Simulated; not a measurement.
An input:

```yaml
crystal:
  lattice:
    - [2.5208969187, 0.0, 0.0]
    - [-1.2604484593, 2.1831607719, 0.0]
    - [0.0, 0.0, 4.0904348397]
  atoms:
    - { symbol: Mn, position: [0.3333333333, 0.6666666667, 0.25] }
    - { symbol: Mn, position: [0.6666666667, 0.3333333333, 0.75] }
hamiltonian:
  xc: r2scan
  pseudopotentials:
    kind: paw
    paw:
      Mn: "pseudopotentials/Mn.paw"
basis:
  ecutwfc: 500
  fft_grid_basis: typed
kpoints:
  mp_grid: { grid: [16, 16, 9], shift: [0, 0, 0] }
magnetization:
  spin_polarized: false
scf:
  occupations: { method: fermi_dirac, width: 0.1 }
  lower_state_search: "off"
output:
  stress: true
```

Output

```
Engine: dft, x86_64-unknown-linux-gnu
Pseudopotentials: kind: paw
Pseudopotential: Mn, paw, valence charge 15, recommended cutoff 500 eV (meta_gga) 
Functional definition: r2SCAN
  parameter k0 = 0.174
  parameter k1 = 0.065
  parameter a1 = 4.9479
  exchange = r2scan_x(k0 = k0, k1 = k1, a1 = a1)
  correlation = r2scan_c
Crystal: 2 atoms, lattice volume = 22.512 Å³
Basis set: ecut = 500 eV, 573 PW (Γ), exchange–correlation on 80×80×120 points (64 copies of the dense FFT grid, shifted against one another)
Bands: 19, of which v1, the nominal top of the filled ones, is band 15 counted from 1 (14 counted from 0)
Symmetry: 24 space group operations
Space group: P63/mmc (ITA 194), of the structure as read, at distance tolerance 2.8e-5 Å
k-points: 150 of 2304
Non-local potential: Mn, projectors of the file, l = 0: 3, l = 1: 2, l = 2: 3, l = 3: 1
PAW form: soft (Blöchl's): semilocal exchange-correlation on the pseudo side does not see the compensation charge
PAW frozen core: Mn, regenerated for the run's functional (the file was generated under x = pbe(κ = 0.804, μ = 0.2195149727645171), c = pbe(β = 0.06672455060314922))
PAW one-centre angular grid: Mn, 590 points (default); XC on 160 Gauss nodes
Initial density: superposition of atomic densities (neutral atoms: chi_scale 0, normalization atom), corrected by the library's trained network
Initial wavefunctions: pseudopotential atomic-orbital guess
Functional: x = r2scan, c = r2scan; τ floored in thin density (d = 2e-4 eV/Å³)
SCF iter   1: F=-7806.833544 eV  HF=-7806.785179 eV  |F-HF|=4.84e-2  |Δ(HF+E_count)|=         —  Δρ=1.23e-2  dr2=2.02e-2  dr2_τ=7.27e-2  ethr=1.77e-3  ⟨swp⟩=3.9  Hψ=10898  notcnv=0
SCF iter   2: F=-7806.853671 eV  HF=-7806.855071 eV  |F-HF|=1.40e-3  |Δ(HF+E_count)|=   6.99e-2  Δρ=6.74e-3  dr2=5.31e-3  dr2_τ=1.94e-4  ethr=6.74e-5  ⟨swp⟩=2.0  Hψ=7473  notcnv=0
SCF iter   3: F=-7806.855965 eV  HF=-7806.855266 eV  |F-HF|=6.99e-4  |Δ(HF+E_count)|=   1.96e-4  Δρ=2.64e-3  dr2=5.84e-4  dr2_τ=3.34e-5  ethr=1.77e-5  ⟨swp⟩=2.0  Hψ=4997  notcnv=0
SCF iter   4: F=-7806.856003 eV  HF=-7806.856110 eV  |F-HF|=1.06e-4  |Δ(HF+E_count)|=   8.43e-4  Δρ=1.10e-3  dr2=1.60e-4  dr2_τ=1.28e-6  ethr=1.95e-6  ⟨swp⟩=2.9  Hψ=6339  notcnv=0
SCF iter   5: F=-7806.856083 eV  HF=-7806.856093 eV  |F-HF|=1.07e-5  |Δ(HF+E_count)|=   1.65e-5  Δρ=3.41e-4  dr2=1.59e-5  dr2_τ=3.14e-7  ethr=5.35e-7  ⟨swp⟩=2.0  Hψ=4402  notcnv=0
SCF iter   6: F=-7806.856095 eV  HF=-7806.856095 eV  |F-HF|=1.67e-7  |Δ(HF+E_count)|=   2.05e-6  Δρ=4.68e-5  dr2=2.58e-7  dr2_τ=7.55e-9  ethr=5.31e-8  ⟨swp⟩=2.0  Hψ=3879  notcnv=0
SCF iter   7: F=-7806.856095 eV  HF=-7806.856095 eV  |F-HF|=1.10e-8  |Δ(HF+E_count)|=   2.99e-8  Δρ=1.07e-5  dr2=1.62e-8  dr2_τ=2.10e-10  ethr=3.33e-10  ⟨swp⟩=5.0  Hψ=11396  notcnv=0
SCF 1 converged in 7 iterations: F = -7806.856095 eV  dr2 = 1.62e-8
SCF converged after 7 iterations
Free energy (F): -7806.856095 eV
Harris-Foulkes:  -7806.856095 eV  (|F-HF|=1.10e-8)
Internal energy: -7806.760998 eV  (E = F + TS)
E sigma→0 (E₀):  -7806.808547 eV
Entropy (-TS):   -0.095097 eV (-47.549 meV/atom)
Fermi energy:    18.993492 eV
--- Per-component energies (eV) ---
  E_band       = -384.850366
  E_kinetic    = 614.134122
  E_local      = -3218.415674  (includes V_loc(G=0)·N_el)
  E_nonlocal   = 474.318953
  E_hartree    = 1332.798837
  E_xc         = -222.503078
  E_vxc        = -328.163255  (∫ρ·V_xc dr)
  E_paw        = -2611.177889  (= ΣΔE_a)
  E_vpaw       = -614.959062  (= ΣTr[D̂ρ^β])
  E_aug_tail   = -0.000008  (compensation charges beyond the density's cutoff)
  E_vtau       = 22.646403  (kinetic-family band-sum trace: ∫τ·v_τ [+ j·A + Jᵃ·Aᵃ] dr)
  E_ewald      = -4175.350173
  E_core_change = -0.566086  (= ΣΔE_core)
  E_smearing   = -0.095097  (= −TS)
  E_closure    = 0.000000  (closes the sum)
  Σ components = -7806.856095   (vs F -7806.856095, Δ=0.00e0)
--- Stress (GPa, compression-positive) ---
      -20.057393       0.000000       0.000000
       -0.000000     -20.057393      -0.000000
        0.000000      -0.000000     -19.946874
  P = ⅓ Tr σ = -20.0206 GPa (-200.206 kbar)
```

Command:

```sh
dft run input.yaml --threads 1 --pin off --max-ram 3584MiB --backend cpu --events-out ev --progress --plain --runs-dir out
```

On 1 thread of Intel(R) Xeon(R) Platinum 8259CL CPU @ 2.50GHz (Skylake/Cascade Lake) (shared host) this took about 12 s of wall time and 11 s of CPU time.
